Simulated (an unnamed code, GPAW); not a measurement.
## Work function of 1T-SbSBr under In2Se2, AA' at several levels

Aim: the work function of both faces of 1T-SbSBr under In2Se2, AA', and its spread over functionals and bases. Where a layer proves gapped, the work function hangs on where the smearing puts the Fermi level, and the band edges take its place.

Calculated with GPAW 26.7.0 and the unnamed code; unnamed-code plane waves; layer without images along its normal, relaxation of atoms and in-plane cell, with D3(BJ) dispersion, in the first sound run; inputs show where later runs differ.

## 1. The starting structure

The cell holds 7 atoms: 1 Br, 1 Sb, 1 S, 2 Se and 2 In. Its edges and angles: a = 4.095 Å, b = 4.095 Å, c = 24.995 Å, α = 90.0°, β = 90.0°, γ = 120.0°. Regions: layer 1: 1T-SbSBr, 3 atoms (1 Br, 1 Sb and 1 S); layer 2: In2Se2, 4 atoms (2 Se and 2 In). Vacuum lies along c.

## 2. Relaxation

Forces are removed first; all later runs use this geometry.

Contents of input.yaml:

```yaml
crystal:
  lattice:
    - [4.095125, 0.0, 0.0]
    - [-2.0475625, 3.5464822817, 0.0]
    - [0.0, 0.0, 24.9946636305]
  atoms:
    - { symbol: Br, position: [0.6666666667, 0.3333333333, 0.2800597801] }
    - { symbol: Sb, position: [0.0, 0.0, 0.3437258186] }
    - { symbol: S, position: [0.3333333333, 0.6666666667, 0.3921538738] }
    - { symbol: Se, position: [0.0, 0.0, 0.5141799208] }
    - { symbol: In, position: [0.3333333333, 0.6666666667, 0.5602479435] }
    - { symbol: In, position: [0.3333333333, 0.6666666667, 0.6738721972] }
    - { symbol: Se, position: [0.0, 0.0, 0.7199402199] }
  periodic: [true, true, false]
kpoints:
  mp_grid: { grid: [9, 9, 1] }
hamiltonian:
  xc: pbe
  dispersion: d3bj
scf:
  occupations: { method: fermi_dirac, width: 0.05 }
relax:
  f_tol: 0.01
  max_steps: 90
  cell: {}
```

On the command line:

```console
$ dft run input.yaml --threads 4 --pin off --max-ram 8192MiB --backend cpu --events-out ev --progress --plain --runs-dir out
```

Numbers of over 12 decimals in the logs are rounded to 6 here.

What it wrote:

```text
Warning: crystal.periodic: the lattice vector that does not repeat stood 0.000° off the slab's normal, 24.995 Å along it as the deck builds it. The run solves the slab on a vector along the normal, 45.789 Å long, with every atom where it was (on the deck's vector they left 14.00 Å outside them, and the widest stretch free of ions among them is 3.05 Å). A fractional position that the run reports is one of the run's ce [...]
crystal.periodic: the lattice vector that does not repeat stood 0.000° off the slab's normal, 24.995 Å along it as the deck builds it. The run solves the slab on a vector along the normal, 45.789 Å long, with every atom where it was (on the deck's vector they left 14.00 Å outside them, and the widest stretch free of ions among them is 3.05 Å). A fractional position that the run reports is one of the run's cell, which [...]
Engine: dft, aarch64-unknown-linux-gnu
Pseudopotentials: kind: paw
Pseudopotential: Br, paw, valence charge 7, recommended cutoff 420 eV (normal), Br.paw
Pseudopotential: Sb, paw, valence charge 15, recommended cutoff 420 eV (normal), Sb.paw
Pseudopotential: S, paw, valence charge 6, recommended cutoff 420 eV (normal), S.paw
Pseudopotential: Se, paw, valence charge 16, recommended cutoff 420 eV (normal), Se.paw
Pseudopotential: In, paw, valence charge 13, recommended cutoff 420 eV (normal), In.paw
Functional definition: PBE
  parameter kappa = 0.804
  parameter beta = 0.066725
  exchange = pbe_x(kappa = kappa, mu = beta*pi^2/3)
  correlation = pbe_c(beta = beta)
Crystal: 7 atoms, lattice volume = 665.012 Å³
Basis set: ecut = 420 eV, 12921 PW (Γ), exchange–correlation on 60×60×640 points (8 copies of the dense FFT grid, shifted against one another)
Bands: 52, of which v1, the nominal top of the filled ones, is band 43 counted from 1 (42 counted from 0)
Symmetry: 6 space group operations
Space group: P3m1 (ITA 156), of the structure as read, at distance tolerance 8.7e-5 Å
k-points: 12 of 81 (time reversal used)
Non-local potential: Br, projectors of the file, l = 0: 2, l = 1: 2, l = 2: 2
Non-local potential: Sb, projectors of the file, l = 0: 2, l = 1: 2, l = 2: 2, l = 3: 2
Non-local potential: S, projectors of the file, l = 0: 2, l = 1: 2, l = 2: 2
Non-local potential: Se, projectors of the file, l = 0: 2, l = 1: 2, l = 2: 3, l = 3: 1
Non-local potential: In, projectors of the file, l = 0: 2, l = 1: 2, l = 2: 2, l = 3: 2
PAW form: soft (Blöchl's): semilocal exchange-correlation on the pseudo side does not see the compensation charge
PAW one-centre angular grid: Br, 110 points (default); XC on 64 Gauss nodes
PAW one-centre angular grid: Sb, 590 points (default); XC on 64 Gauss nodes
PAW one-centre angular grid: S, 110 points (default); XC on 64 Gauss nodes
PAW one-centre angular grid: Se, 590 points (default); XC on 64 Gauss nodes
PAW one-centre angular grid: In, 590 points (default); XC on 64 Gauss nodes
Initial density: superposition of atomic densities (neutral atoms: chi_scale 0, normalization atom), corrected by the library's trained network
Initial wavefunctions: pseudopotential atomic-orbital guess
Functional: x = pbe(κ = 0.804, μ = 0.219515), c = pbe(β = 0.066725)
SCF iter   1: F=—  HF=-32308.301524 eV  |F-HF|=—  |Δ(HF+E_count)|=         —  Δρ=1.22e-3  dr2=5.52e-2  ethr=1.77e-3  ⟨swp⟩=16.5  Hψ=3696  notcnv=0  defer=2
preconditioner: auto → Resta (q_TF=auto, 1.940 Å⁻¹)  ε∞=1.8  [insulator: Δε(μ)=0.478 eV  Ē_g=12.281 eV  σ=0.050 eV  W_gap=0.97  n_scr=94 (ndim 8)  ℏωp=10.8 eV  f_vac=0.686  D(μ)=0.02/eV (n_scr^D=0)  ε∞_Penn≈1.8  vacuum switching on, ρ_ref=1.1e-2 e/Å³]
SCF iter   2: F=—  HF=-32308.300204 eV  |F-HF|=—  |Δ(HF+E_count)|=   1.32e-3  Δρ=7.29e-4  dr2=5.70e-2  ethr=6.42e-5  ⟨swp⟩=3.7  Hψ=1334  notcnv=0  defer=36
preconditioner: auto → LDOS  [insulator: Δε(μ)=0.431 eV  Ē_g=12.213 eV  σ=0.050 eV  W_gap=0.59  n_scr=94 (ndim 8)  ℏωp=10.8 eV  f_vac=0.686  D(μ)=0.39/eV (n_scr^D=4)  ε∞_Penn≈1.8  β→1.0]
SCF iter   3: F=—  HF=-32308.297706 eV  |F-HF|=—  |Δ(HF+E_count)|=   2.50e-3  Δρ=5.75e-4  dr2=1.99e-2  ethr=6.42e-5  ⟨swp⟩=2.3  Hψ=743  notcnv=0  defer=36
SCF iter   4: F=—  HF=-32308.295995 eV  |F-HF|=—  |Δ(HF+E_count)|=   1.71e-3  Δρ=2.76e-4  dr2=3.72e-3  ethr=2.31e-5  ⟨swp⟩=2.2  Hψ=849  notcnv=0  defer=30
SCF iter   5: F=—  HF=-32308.295638 eV  |F-HF|=—  |Δ(HF+E_count)|=   3.57e-4  Δρ=1.21e-4  dr2=6.52e-4  ethr=4.33e-6  ⟨swp⟩=2.9  Hψ=764  notcnv=0  defer=30
SCF iter   6: F=—  HF=-32308.295601 eV  |F-HF|=—  |Δ(HF+E_count)|=   3.67e-5  Δρ=3.73e-5  dr2=2.87e-5  ethr=7.58e-7  ⟨swp⟩=2.2  Hψ=813  notcnv=0  defer=30
SCF iter   7: F=—  HF=-32308.295595 eV  |F-HF|=—  |Δ(HF+E_count)|=   5.40e-6  Δρ=1.30e-5  dr2=1.35e-6  ethr=3.34e-8  ⟨swp⟩=3.2  Hψ=1164  notcnv=0  defer=30
SCF iter   8: F=—  HF=-32308.295596 eV  |F-HF|=—  |Δ(HF+E_count)|=   4.66e-7  Δρ=4.50e-6  dr2=1.94e-7  ethr=1.57e-9  ⟨swp⟩=2.8  Hψ=1213  notcnv=0  defer=30
SCF iter   9: F=-32308.295596 eV  HF=-32308.295596 eV  |F-HF|=9.20e-9  |Δ(HF+E_count)|=   1.64e-7  Δρ=1.66e-6  dr2=3.11e-8  ethr=1.16e-10  ⟨swp⟩=6.3  Hψ=2689  notcnv=0
SCF 1 converged in 9 iterations: F = -32308.295596 eV  dr2 = 3.11e-8
  greatest PAW one-centre occupation: 1.000 electrons in one spin orbital (limit 2), on the Se atom at site 3 (counted from 0), in its partial waves of l = 2
relax step   1: F+E_penalty+E_count = -32308.29559608 eV  Δ(F+E_penalty+E_count) = +0.000e0 eV  max|allowed force component| = 1.439e0 eV/Å  Δτ_max = 0.0000 Å  P = +1.932 N/m  Ω = 665.012 Å³  fix = [c, alpha, beta]  reactions: c +0.000 N/m  (9 SCF iters, dr2 threshold 1.00e-7 eV, accepted)
Crystal: 7 atoms, lattice volume = 663.149 Å³
Basis set: ecut = 420 eV, 12885 PW (Γ), exchange–correlation on 60×60×640 points (8 copies of the dense FFT grid, shifted against one another)
Initial density: handed on by an earlier stage of this run
Initial wavefunctions: those handed on with the density
iter 1 solved again at ethr=4.55e-4 eV; its pass at ethr=3.10e-3 eV (dr2=3.91e-1 eV) is discarded
SCF iter   1: F=—  HF=-32308.612795 eV  |F-HF|=—  |Δ(HF+E_count)|=         —  Δρ=3.15e-3  dr2=3.96e-1  ethr=4.55e-4  ⟨swp⟩=2.3  Hψ=3427  notcnv=0
preconditioner: auto → Resta (q_TF=auto, 1.941 Å⁻¹)  ε∞=1.8  [insulator: Δε(μ)=0.599 eV  Ē_g=12.009 eV  σ=0.050 eV  W_gap=0.99  n_scr=94 (ndim 8)  ℏωp=10.8 eV  f_vac=0.681  D(μ)=0.01/eV (n_scr^D=0)  ε∞_Penn≈1.8  vacuum switching on, ρ_ref=1.0e-2 e/Å³]
SCF iter   2: F=—  HF=-32308.692006 eV  |F-HF|=—  |Δ(HF+E_count)|=   7.92e-2  Δρ=4.98e-3  dr2=1.44e0  ethr=4.55e-4  ⟨swp⟩=5.1  Hψ=1442  notcnv=0  defer=10  recentre
[...]
SCF 3 converged in 9 iterations: F = -32308.632809 eV  dr2 = 4.79e-8
relax step   3: F+E_penalty+E_count = -32308.63280878 eV  Δ(F+E_penalty+E_count) = -7.473e-2 eV  max|allowed force component| = 1.882e-1 eV/Å  Δτ_max = 0.0680 Å  P = -1.087 N/m  Ω = 644.034 Å³  energy of the carried Pulay correction = +1.043e-3 eV  fix = [c, alpha, beta]  reactions: c -0.000 N/m  (9 SCF iters, dr2 threshold 7.00e-7 eV, accepted)
[...]
relax step   4: F+E_penalty+E_count = -32308.63953151 eV  Δ(F+E_penalty+E_count) = -6.723e-3 eV  max|allowed force component| = 8.975e-2 eV/Å  Δτ_max = 0.0215 Å  P = -0.828 N/m  Ω = 642.461 Å³  energy of the carried Pulay correction = +1.123e-3 eV  fix = [c, alpha, beta]  reactions: c -0.000 N/m  (7 SCF iters, dr2 threshold 7.00e-7 eV, accepted)
[...]
relax step   5: F+E_penalty+E_count = -32308.64827298 eV  Δ(F+E_penalty+E_count) = -8.741e-3 eV  max|allowed force component| = 1.213e-1 eV/Å  Δτ_max = 0.1849 Å  P = -0.227 N/m  Ω = 633.128 Å³  energy of the carried Pulay correction = +1.599e-3 eV  fix = [c, alpha, beta]  reactions: c -0.000 N/m  (9 SCF iters, dr2 threshold 5.03e-7 eV, accepted)
[...]
relax step   6: F+E_penalty+E_count = -32308.65143179 eV  Δ(F+E_penalty+E_count) = -3.159e-3 eV  max|allowed force component| = 6.156e-2 eV/Å  Δτ_max = 0.0545 Å  P = +0.072 N/m  Ω = 631.493 Å³  energy of the carried Pulay correction = +1.683e-3 eV  fix = [c, alpha, beta]  reactions: c +0.000 N/m  (7 SCF iters, dr2 threshold 7.00e-7 eV, accepted)
[...]
relax step   7: F+E_penalty+E_count = -32308.65162089 eV  Δ(F+E_penalty+E_count) = -1.891e-4 eV  max|allowed force component| = 6.805e-3 eV/Å  Δτ_max = 0.0108 Å  P = -0.022 N/m  Ω = 632.292 Å³  energy of the carried Pulay correction = +1.642e-3 eV  fix = [c, alpha, beta]  reactions: c -0.000 N/m  (7 SCF iters, dr2 threshold 2.37e-7 eV, accepted)
Basis set: ecut = 420 eV, 12465 PW (Γ), exchange–correlation on 54×54×640 points (8 copies of the dense FFT grid, shifted against one another)
Initial wavefunctions: pseudopotential atomic-orbital guess (no wavefunctions were taken with the density)
iter 1 solved again at ethr=1.36e-6 eV; its pass at ethr=3.10e-3 eV (dr2=1.17e-3 eV) is discarded
SCF iter   1: F=—  HF=-32308.649884 eV  |F-HF|=—  |Δ(HF+E_count)|=         —  Δρ=3.42e-5  dr2=1.32e-6  ethr=1.36e-6  ⟨swp⟩=4.8  Hψ=5920  notcnv=0
eigensolver tolerance schedule: the retry pair's looser diagonalisation over-reported the residual by 881.65 of it (diagonalisation noise at 0.63 of the residual, at the tolerance the schedule requests for it); recorded, not acted on — ethr = c·dr2/N_el stays at c = 1.0e-1
preconditioner: auto → Resta (q_TF=auto, 1.957 Å⁻¹)  ε∞=1.8  [insulator: Δε(μ)=0.990 eV  Ē_g=12.078 eV  σ=0.050 eV  W_gap=1.00  n_scr=94 (ndim 8)  ℏωp=11.1 eV  f_vac=0.672  D(μ)=0.00/eV (n_scr^D=0)  ε∞_Penn≈1.8  vacuum switching on, ρ_ref=1.1e-2 e/Å³]
SCF iter   2: F=—  HF=-32308.650007 eV  |F-HF|=—  |Δ(HF+E_count)|=   1.23e-4  Δρ=1.66e-5  dr2=4.69e-7  ethr=1.54e-9  ⟨swp⟩=4.9  Hψ=1828  notcnv=0
SCF iter   3: F=—  HF=-32308.650007 eV  |F-HF|=—  |Δ(HF+E_count)|=   5.74e-7  Δρ=6.87e-6  dr2=1.74e-6  ethr=5.46e-10  ⟨swp⟩=2.4  Hψ=1026  notcnv=0  recentre
SCF iter   4: F=—  HF=-32308.650007 eV  |F-HF|=—  |Δ(HF+E_count)|=   1.16e-7  Δρ=3.85e-6  dr2=2.55e-7  ethr=5.46e-10  ⟨swp⟩=3.0  Hψ=862  notcnv=0
SCF iter   5: F=—  HF=-32308.650007 eV  |F-HF|=—  |Δ(HF+E_count)|=  5.06e-10  Δρ=1.17e-6  dr2=2.09e-8  ethr=2.97e-10  ⟨swp⟩=2.0  Hψ=856  notcnv=0
SCF iter   6: F=—  HF=-32308.650007 eV  |F-HF|=—  |Δ(HF+E_count)|=   1.06e-9  Δρ=5.56e-7  dr2=1.30e-8  ethr=2.43e-11  ⟨swp⟩=2.8  Hψ=1018  notcnv=0
SCF iter   7: F=—  HF=-32308.650007 eV  |F-HF|=—  |Δ(HF+E_count)|=   1.08e-9  Δρ=2.72e-7  dr2=1.29e-9  ethr=1.51e-11  ⟨swp⟩=1.2  Hψ=626  notcnv=0
SCF iter   8: F=—  HF=-32308.650007 eV  |F-HF|=—  |Δ(HF+E_count)|=  1.02e-10  Δρ=8.97e-8  dr2=4.27e-11  ethr=1.50e-12  ⟨swp⟩=2.6  Hψ=938  notcnv=0
SCF iter   9: F=-32308.650007 eV  HF=-32308.650007 eV  |F-HF|=5.75e-10  |Δ(HF+E_count)|=  1.96e-10  Δρ=3.17e-8  dr2=4.79e-12  ethr=1.00e-12  ⟨swp⟩=8.6  Hψ=3623  notcnv=0
SCF 8 converged in 9 iterations: F = -32308.650007 eV  dr2 = 4.79e-12
relax step   8: F+E_penalty+E_count = -32308.65000705 eV  Δ(F+E_penalty+E_count) = +1.614e-3 eV  max|allowed force component| = 6.897e-3 eV/Å  Δτ_max = 0.0000 Å  P = -0.023 N/m  Ω = 632.292 Å³  fix = [c, alpha, beta]  reactions: c -0.000 N/m  stress off target by 2.28e-2 N/m on what of the cell is left free  SCF on the basis re-selected at this cell (its energy is not comparable with the rows above)  (9 SCF iters)
basis re-selected at this cell: Δ(F+E_penalty+E_count) = +1.614e-3 eV, ΔP = -0.001 N/m vs the last step (what re-selecting the basis moved, of the pressure what is left beyond the Pulay correction that the steps carried, after the strain that the cell walked since its last selection, with what the two solves' SCF thresholds leave and, on support functions, any second-order correction that the steps lacked; it is no measure of the basis error at this ecutwfc). The dense FFT grid was sized anew with the basis: this SCF ran on 27×27×320 points, the steps before it on 30×30×320, so part of this shift can come from that change (see relax.cell in the input reference). [rest of the remark cut]
SCF converged after 9 iterations
Free energy (F): -32308.650007 eV
Harris-Foulkes:  -32308.650007 eV  (|F-HF|=5.75e-10)
Internal energy: -32308.650003 eV  (E = F + TS)
E sigma→0 (E₀):  -32308.650005 eV
Entropy (-TS):   -0.000004 eV (-0.001 meV/atom)
Fermi energy:    -5.293490 eV
--- Per-component energies (eV) ---
  E_band       = -2198.888943
  E_kinetic    = 1166.389744
  E_local      = -347150.381919  (includes V_loc(G=0)·N_el)
  E_nonlocal   = 2.385995
  E_hartree    = 172568.993236
  E_xc         = -1137.413632
  E_vxc        = -679.729745  (∫ρ·V_xc dr)
  E_paw        = -19552.458504  (= ΣΔE_a)
  E_vpaw       = -675.538388  (= ΣTr[D̂ρ^β])
  E_aug_tail   = -0.001157  (compensation charges beyond the density's cutoff)
  E_ewald      = 161795.694589
  E_disp       = -1.858356  (pairwise vdW)
  E_smearing   = -0.000004  (= −TS)
  E_closure    = 0.000000  (closes the sum)
  Σ components = -32308.650007   (vs F -32308.650007, Δ=0.00e0)
--- Forces (eV/Å), atoms counted from 1 ---
  atom   1  Br     0.00000000    -0.00000000     0.00195357
  atom   2  Sb     0.00000000    -0.00000000    -0.00689676
  atom   3  S     -0.00000000     0.00000000     0.00517539
  atom   4  Se     0.00000000     0.00000000     0.00152966
  atom   5  In     0.00000000    -0.00000000     0.00105029
  atom   6  In     0.00000000    -0.00000000    -0.00260994
  atom   7  Se     0.00000000     0.00000000    -0.00020158
  max |Σ_I F_I| component: 6.15e-7 eV/Å
--- 2D stress c σ (N/m, compression-positive) ---
       -0.022822       0.000000      -0.000000
        0.000000      -0.022822      -0.000000
       -0.000000      -0.000000      -0.000000
  P = ½ c Tr σ = -0.0228 N/m
--- Relaxed structure (7 steps of the walk, 7 accepted, 1 SCFs on fresh bases) ---
  F+E_penalty+E_count = -32308.65000705 eV   max|allowed force component| = 6.897e-3 eV/Å   (the final SCF, on the basis selected at the relaxed cell)
  cell:  # Å, volume = 632.2918 Å³
    - [3.993110, -7.55059918408515e-18, 0]
    - [-1.996555, 3.458135, 0]
    - [0, 0, 45.789327]
  atoms:
    - { symbol: Br, position: [0.666667, 0.333333, 0.144357] }
    - { symbol: Sb, position: [5.2867763092775005e-18, -1.3216940769962556e-17, 0.186220] }
    - { symbol: S, position: [0.333333, 0.666667, 0.215980] }
    - { symbol: Se, position: [5.286776309277495e-18, -1.3216940769962567e-17, 0.279703] }
    - { symbol: In, position: [0.333333, 0.666667, 0.308313] }
    - { symbol: In, position: [0.333333, 0.666667, 0.369313] }
    - { symbol: Se, position: [5.286776309277496e-18, -1.3216940769962562e-17, 0.397997] }
```

It took 78 s on 4 threads of Arm Neoverse V2, shared host; peak memory 1.3 GiB.

Step by step:

```
step  energy less that of the first step (eV)  largest force component (eV/Å)  volume (Å³)
   1                                   0.0000                          1.4395       665.01
   2                                  -0.2625                          0.7999       663.15
   3                                  -0.3372                          0.1882       644.03
   4                                  -0.3439                          0.0897       642.46
   5                                  -0.3527                          0.1213       633.13
   6                                  -0.3558                          0.0616       631.49
   7                                  -0.3560                          0.0068       632.29
  8*                                  -0.3544                          0.0069       632.29
```

Relaxation steps marked * repeat the geometry before them on a plane-wave basis chosen anew for their cell, so energy and pressure can jump there.

The run keeps the 6 symmetry operations that it works with, so distortions that break them were not tested.

```
cell as run  before  after  change
      a (Å)   4.095  3.993  -2.5 %
      b (Å)   4.095  3.993  -2.5 %
```

The atoms that moved most (Å, along periodic axes as changes of fractional coordinates times the final cell, across vacuum about the mean position):

```
atom     dx     dy      dz  length
 Br1  0.000  0.000  -0.390   0.390
 Se7  0.000  0.000   0.229   0.229
 In5  0.000  0.000   0.114   0.114
  S3  0.000  0.000   0.088   0.088
 In6  0.000  0.000   0.067   0.067
 Sb2  0.000  0.000  -0.064   0.064
 Se4  0.000  0.000  -0.044   0.044
```

This step gave:

```
free energy         : -32308.6500 eV
gap by band count   : 0.9901 eV
symmetry operations : 6
```

The relaxation lowered the energy of the cell by 0.354 eV.

[end of part 1 of 4]

[Logs are printed without paths, hosts, clocks, repeated set-up lines and the standing remarks that a program may print on its own settings, such as how far it seeks lower states.]

[Hosts, paths, dates, database ids (printed as entryN), source tags and the programs' standing remarks are cut or masked in the printed files.]
